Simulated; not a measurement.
One element of this relaxed crystal is hidden as X:

```
cell (Å)
  3.179 0.000 0.000
  0.000 3.179 0.000
  0.000 0.000 3.179
  X 0.0000 0.0000 0.0000
  F 0.5000 0.5000 0.5000
```

All-electron LAPW under r²SCAN, scalar-relativistic and without spin polarisation, finds it within 0.01 GPa of zero pressure, with a formation energy of -2.88 eV/atom from the elements, a gap of 7.73 eV. The structure needn't be the ground state.

Question: Which element is X?

Answer: K, which makes the crystal KF. This is the case that was computed; others weren't tested.

Of two timed runs behind this (inputs of 2 atoms), the shorter took 2.3 s of wall time and the longer 8.9 s, on one thread of Arm Neoverse V2. The hosts were shared, and the program was a development build.
